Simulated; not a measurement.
Computed with DFT PBE, scalar-relativistic, plane waves, PAW. Settings: cutoff 420 eV, Γ-centred meshes spaced at most about 0.3 Å⁻¹, and about 0.25 Å⁻¹ or finer for metals (2π included), Gaussian smearing. No spin polarisation.

These are static total energies at zero pressure.

Compare these two cells of TiAl₃F, each relaxed at this level.

1.

```
CELL_PARAMETERS angstrom
2.94476 0.00000 0.00000
0.00000 2.94476 0.00000
0.00000 0.00000 10.58189
ATOMIC_POSITIONS crystal
Ti 0.50000 0.50000 0.50000
Al 0.00000 0.00000 0.00000
Al 0.50000 0.50000 0.24617
Al 0.50000 0.50000 0.75383
F 0.50000 0.50000 0.00000
```

2.

```
CELL_PARAMETERS angstrom
5.55505 0.00000 0.00000
-2.77753 4.81082 0.00000
0.00000 0.00000 3.85355
ATOMIC_POSITIONS crystal
Ti 0.00000 0.00000 0.00000
Al 0.50000 0.00000 0.00000
Al 0.00000 0.50000 0.00000
Al 0.50000 0.50000 0.00000
F 0.00000 0.00000 0.50000
```

Task: Which form is favoured at zero pressure, and by what margin per atom?

Result: Cell 2 is lower, by 0.66 eV/atom. Cell 1 has space group P4/mmm (No. 123), 18.4 Å³/atom and no gap on its mesh; cell 2 has space group P6/mmm (No. 191), 20.6 Å³/atom and no gap. Counting Al or Ti atoms around F (for each partner element, those within 1.25 times its shortest distance or 1.15 times the sum of covalent radii, where it is the nearest in units of that sum or under 1.3), cell 1 has F 4 and cell 2 has F 2. The lower one is the more open, so pressure narrows the difference. Both come from invented guesses.

Cells relaxed within their symmetry can be saddle points.
